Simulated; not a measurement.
**Structure search for Cd3Te2O**

Theory: DFT PBE, scalar-relativistic, plane waves, PAW. Settings: cutoff 420 eV, Γ-centred meshes spaced at most about 0.3 Å⁻¹, and about 0.25 Å⁻¹ or finer for metals (2π included), Gaussian smearing. No spin polarisation.

The zero of energy is the elements' standard structures at the same level (O₂ as a molecule); no fitted shifts are applied.

Temperature and zero-point effects are left out. Larger cells and other orderings weren't all tried, so the list isn't exhaustive. These runs have no spin–orbit coupling, which can matter for Te. The zero gap of P6/mmm may come from the functional, which often closes small gaps. The reference form of Te is held partly by dispersion forces, which this level lacks.

Invented guesses were relaxed alike, and ends that match in structure were merged. ΔE counts from the first row. Coordination counts O or Te atoms around Cd (for each partner element, those within 1.25 times its shortest distance or 1.15 times the sum of covalent radii, where it is the nearest in units of that sum or under 1.3; a plus sign parts groups by distance over the sum of covalent radii; the shortest distance is added where it exceeds 1.18 times the sum of covalent radii; a slash parts the counts of unlike sites). The ends were matched against large subsets of the Crystallography Open Database and the Materials Project, so a missing match doesn't prove that a structure is unreported.

| # | reached from | type and space group | atoms | Å³/atom | coordination | ΔE (meV/atom) | gap on mesh (eV) | in databases |
| --- | --- | --- | --- | --- | --- | --- | --- | --- |
| 1 | Ge3Te2Se type (P-3m1) | P-3m1 (No. 164) | 6 | 23.0 | Cd 3+3/6 | 0 | 0.00 | no match |
| 2 | random cell | P-6m2 (No. 187) | 6 | 24.4 | Cd 2/6/12 from 4.2 Å | 546 | 0.00 | no match |
| 3 | random cell | I4/mmm (No. 139) | 6 | 30.2 | Cd 2/4 | 598 | 0.00 | no match |
| 4 | PrAl3Ni2 type (P6/mmm) | P6/mmm (No. 191) | 6 | 33.0 | Cd 4 | 757 | 0.00 | no match |

The lowest: Space group P-3m1 (No. 164), trigonal, a = 4.006 Å, c = 9.943 Å. Around Cd on a site of symmetry -3m lie 6 Te at 2.99 Å; Cd on a site of symmetry 3m has 3 O at 2.58 Å, 3 Te at 3.02 Å and 3 Cd at 3.24 Å; Te is surrounded by 6 Cd at 2.99–3.02 Å; O has 6 Cd at 2.58 Å. Its energy over the elements is −0.32 eV/atom. A negative formation energy is needed for stability but isn't enough: competing phases decide. An observed structure of this formula, if there is one, may be missing.

```cif
data_structure
_symmetry_space_group_name_H-M 'P 1'
_symmetry_Int_Tables_number 1
_cell_length_a 4.0062
_cell_length_b 4.0062
_cell_length_c 9.9432
_cell_angle_alpha 90.000
_cell_angle_beta 90.000
_cell_angle_gamma 120.000
_cell_volume 138.20
loop_
_atom_site_label
_atom_site_type_symbol
_atom_site_fract_x
_atom_site_fract_y
_atom_site_fract_z
_atom_site_occupancy
Cd1 Cd 0.00000 0.00000 0.50000 1
Cd2 Cd 0.33333 0.66667 0.11425 1
Cd3 Cd 0.66667 0.33333 0.88575 1
Te1 Te 0.33333 0.66667 0.69031 1
Te2 Te 0.66667 0.33333 0.30969 1
O1 O 0.00000 0.00000 0.00000 1
```

The second: Space group P-6m2 (No. 187), hexagonal, a = 5.509 Å, c = 5.580 Å. Cd on its first site has 2 Cd at 2.79 Å, 3 Cd at 3.18 Å and 3 O at 3.18 Å; Cd on its second site has 2 Te at 2.79 Å, 3 Cd at 3.18 Å and 3 O at 3.18 Å; Te on its first site is surrounded by 2 Cd at 2.79 Å, 3 Cd at 3.18 Å and 3 Te at 3.18 Å; O has 2 Te at 2.79 Å and 6 Cd at 3.18 Å; 2 more sites not described. The shortest distance is 2.58 Å (Cd–O) in the first and 2.79 Å (Cd–Te, Te–O and Cd–Cd) in the second. Cells relaxed within their symmetry can be saddle points. Some candidate types were left out of the draw beforehand, so a known form may be missing.
